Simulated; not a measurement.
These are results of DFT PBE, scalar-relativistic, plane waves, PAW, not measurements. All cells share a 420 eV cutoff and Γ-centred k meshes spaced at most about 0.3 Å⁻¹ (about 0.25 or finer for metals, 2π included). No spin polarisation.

Formation energies are uncorrected and refer to the elements' standard structures at the same level.

All energies are static (0 K, no zero-point motion). Only the structures computed here compete, so a lower one can exist. Spin–orbit coupling, which can matter for W, is left out.

A search for ZrB2W3 gave 4 distinct relaxed structures. Coordination counts B atoms around W and Zr (those within 1.25 times the shortest such distance or 1.15 times the sum of covalent radii; a slash parts the counts of unlike sites). Cells relaxed within their symmetry can be saddle points.

**Question.** What is the best candidate for ZrB2W3?

**Answer.** The one with space group P6/mmm (No. 191), reached from: NdAl3Pd2 type (P6/mmm). It has a = 5.411 Å, c = 3.378 Å, 14.3 Å³/atom, no gap on the mesh. Around Zr lie 6 B at 3.12 Å, 12 W at 3.19 Å and 2 Zr at 3.38 Å; around B lie 6 W at 2.30 Å, 3 B at 3.12 Å and 3 Zr at 3.12 Å; around W lie 4 B at 2.30 Å, 4 W at 2.71 Å, 4 Zr at 3.19 Å and 2 W at 3.38 Å. Its energy over the elements is −0.09 eV/atom. It lies below the elements, which doesn't yet make it stable against other compounds or structures. An observed structure of this formula, if there is one, may be missing.

```
Zr B W
1.0
     5.41077    0.00000    0.00000
    -2.70538    4.68586    0.00000
     0.00000    0.00000    3.37833
Zr B W
1 2 3
Direct
  0.00000 0.00000 0.00000
  0.33333 0.66667 0.00000
  0.66667 0.33333 0.00000
  0.00000 0.50000 0.50000
  0.50000 0.50000 0.50000
  0.50000 0.00000 0.50000
```

**Question.** How much higher is the P-3m1 structure with 14.5 Å³/atom and coordination Zr 6, W 4/6 (reached from: Li3LaBi2 type (P-3m1))?

**Answer.** 0.39 eV/atom. It has no gap on its mesh.

**Question.** How much higher is the Cmmm structure with 14.3 Å³/atom and coordination Zr 2, W 2/4 (reached from: NaH2Pd3 type (Cmmm))?

**Answer.** 73 meV/atom. It has no gap on its mesh.
